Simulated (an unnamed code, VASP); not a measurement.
One calculation of MgZn3O4, two programs

```
CELL_PARAMETERS angstrom
4.61354 0.00000 0.00000
0.00000 4.61354 0.00000
0.00000 0.00000 4.61354
ATOMIC_POSITIONS crystal
Mg 0.50000 0.50000 0.50000
Zn 0.50000 0.00000 0.00000
Zn 0.00000 0.00000 0.50000
Zn 0.00000 0.50000 0.00000
O 0.25166 0.74834 0.25166
O 0.25166 0.25166 0.74834
O 0.74834 0.74834 0.74834
O 0.74834 0.25166 0.25166
```

Alike in both runs: functional PBE; k mesh 6 × 6 × 6; no spin polarisation.

The unnamed code relaxed the structure, and its values are those at the end. VASP's run is a single point on that final structure, the one shown.

|  | VASP | unnamed code |
| --- | --- | --- |
| version | VASP 6.6.1 | unnamed code |
| potentials or method | VASP PAW PBE potentials, release 64 (Mg, Zn, O) | scalar-relativistic, plane waves, PAW |
| plane-wave cutoff (eV) | 520 | 420 |
| occupations | gaussian, width 0.01 eV | fixed |
| valence electrons in the cell | 62 | 70 |

VASP gave:

| Quantity | Value |
| --- | --- |
| gap on the k mesh at the Fermi level (eV) | 1.28 |
| least direct gap on the mesh (eV) | 1.28 |
| pressure (GPa) | 0.6 |
| rms of the force components (eV/Å) | 0.027 |

Problem. Which values does the unnamed code return?

Solution. gap on the k mesh at the Fermi level (eV): 1.29; least direct gap on the mesh (eV): 1.29; pressure (GPa): 0.0; rms of the force components (eV/Å): 0.000.

The two sets of potentials don't hold the same shells in valence.

Run times:

|  | unnamed code | VASP |
| --- | --- | --- |
| wall time | 60 s | not given |
| run on | 1 thread | 1 core |
| processor | Intel Xeon at 2.5 GHz (Skylake/Cascade Lake) | Intel Xeon Platinum 8259CL (Skylake/Cascade Lake) |
| launch command | `dft run input.yaml --threads 1 --pin off --max-ram 2560MiB --backend cpu --events-out ev --progress --plain --runs-dir out` | `mpirun -np 1 vasp_std > vasp.out` |

Each time is that of a single run on a shared host, so it is rough. The unnamed code's time covers its whole relaxation, of 4 steps. The unnamed code was a development build.
